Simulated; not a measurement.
input.yaml

```yaml
crystal:
  lattice:
    - [-1.8962305924, 1.8962305924, 1.8962305924]
    - [1.8962305924, -1.8962305924, 1.8962305924]
    - [1.8962305924, 1.8962305924, -1.8962305924]
  atoms:
    - { symbol: Tl, position: [0.0, 0.0, 0.0] }
hamiltonian:
  xc: lda
  pseudopotentials:
    kind: paw
    paw:
      Tl: "pseudopotentials/Tl.paw"
basis:
  ecutwfc: 420
  fft_grid_basis: typed
kpoints:
  mp_grid: { grid: [19, 19, 19], shift: [0, 0, 0] }
magnetization:
  spin_polarized: false
scf:
  occupations: { method: fermi_dirac, width: 0.1 }
```

Terminal output

```
Warning: the record states the generating functional pbe (its physics header spells it `PBE`), which answers neither for hamiltonian.xc's functional nor for the lda family's — results may be inconsistent (PPs are generated against a specific XC)
Engine: dft, x86_64-unknown-linux-gnu
Pseudopotentials: kind: paw
Pseudopotential: Tl, paw, valence charge 13, recommended cutoff 420 eV (normal) 
Functional definition: SPW92
  exchange = slater_x
  correlation = pw_c
Crystal: 1 atoms, lattice volume = 27.273 Å³
Basis set: ecut = 420 eV, 555 PW (Γ)
Bands: 11, of which v1, the nominal top of the filled ones, is band 7 counted from 1 (6 counted from 0)
Symmetry: 48 space group operations
Space group: Im-3m (ITA 229), of the structure as read, at distance tolerance 3.0e-5 Å
k-points: 220 of 6859
Non-local potential: Tl, projectors of the file, l = 0: 2, l = 1: 2, l = 2: 2, l = 3: 1
PAW form: soft (Blöchl's): semilocal exchange-correlation on the pseudo side does not see the compensation charge
PAW frozen core: Tl, regenerated for the run's functional, and the local potential with it (the file was generated under x = pbe(κ = 0.804, μ = 0.2195149727645171), c = pbe(β = 0.06672455060314922))
PAW one-centre angular grid: Tl, 590 points (default); XC on 64 Gauss nodes
Initial density: superposition of atomic densities (neutral atoms: chi_scale 0, normalization atom), corrected by the library's trained network
Initial wavefunctions: pseudopotential atomic-orbital guess
Functional: x = slater, c = lda
SCF iter   1: F=—  HF=-11146.598634 eV  |F-HF|=—  |Δ(HF+E_count)|=         —  Δρ=5.00e-3  dr2=5.50e-3  ethr=1.77e-3  ⟨swp⟩=5.4  Hψ=15402  notcnv=0
SCF iter   2: F=—  HF=-11146.596118 eV  |F-HF|=—  |Δ(HF+E_count)|=   2.52e-3  Δρ=2.19e-3  dr2=1.19e-3  ethr=4.23e-5  ⟨swp⟩=2.0  Hψ=5446  notcnv=0
SCF iter   3: F=—  HF=-11146.595631 eV  |F-HF|=—  |Δ(HF+E_count)|=   4.87e-4  Δρ=1.77e-4  dr2=2.90e-6  ethr=9.12e-6  ⟨swp⟩=2.2  Hψ=3739  notcnv=0  defer=1
SCF iter   4: F=—  HF=-11146.595634 eV  |F-HF|=—  |Δ(HF+E_count)|=   3.18e-6  Δρ=8.24e-5  dr2=2.10e-6  ethr=2.23e-8  ⟨swp⟩=2.0  Hψ=3810  notcnv=0  defer=1
SCF iter   5: F=—  HF=-11146.595634 eV  |F-HF|=—  |Δ(HF+E_count)|=   5.99e-7  Δρ=3.39e-5  dr2=3.35e-7  ethr=1.61e-8  ⟨swp⟩=2.1  Hψ=3689  notcnv=0  defer=1
SCF iter   6: F=-11146.595634 eV  HF=-11146.595634 eV  |F-HF|=1.62e-8  |Δ(HF+E_count)|=   1.38e-7  Δρ=7.05e-6  dr2=2.02e-8  ethr=7.69e-10  ⟨swp⟩=2.0  Hψ=4725  notcnv=0
SCF 1 converged in 6 iterations: F = -11146.595634 eV  dr2 = 2.02e-8
SCF converged after 6 iterations
Free energy (F): -11146.595634 eV
Harris-Foulkes:  -11146.595634 eV  (|F-HF|=1.62e-8)
Internal energy: -11146.580588 eV  (E = F + TS)
E sigma→0 (E₀):  -11146.588111 eV
Entropy (-TS):   -0.015046 eV (-15.046 meV/atom)
Fermi energy:    10.708317 eV
--- Per-component energies (eV) ---
  E_band       = 11.905495
  E_kinetic    = 333.913910
  E_local      = -848.639921  (includes V_loc(G=0)·N_el)
  E_nonlocal   = 321.335795
  E_hartree    = 311.812220
  E_xc         = -229.192910
  E_vxc        = -143.435019  (∫ρ·V_xc dr)
  E_paw        = -9868.059566  (= ΣΔE_a)
  E_vpaw       = -274.898366  (= ΣTr[D̂ρ^β])
  E_aug_tail   = 0.000032  (compensation charges beyond the density's cutoff)
  E_ewald      = -1167.608586
  E_core_change = -0.141561  (= ΣΔE_core)
  E_smearing   = -0.015046  (= −TS)
  E_closure    = 0.000000  (closes the sum)
  Σ components = -11146.595634   (vs F -11146.595634, Δ=0.00e0)
```

The run behind this took 0.8 s of wall time on 2 threads of Intel Xeon 6975P-C (Granite Rapids). The host was shared, so the time is rough. The program was a development build.
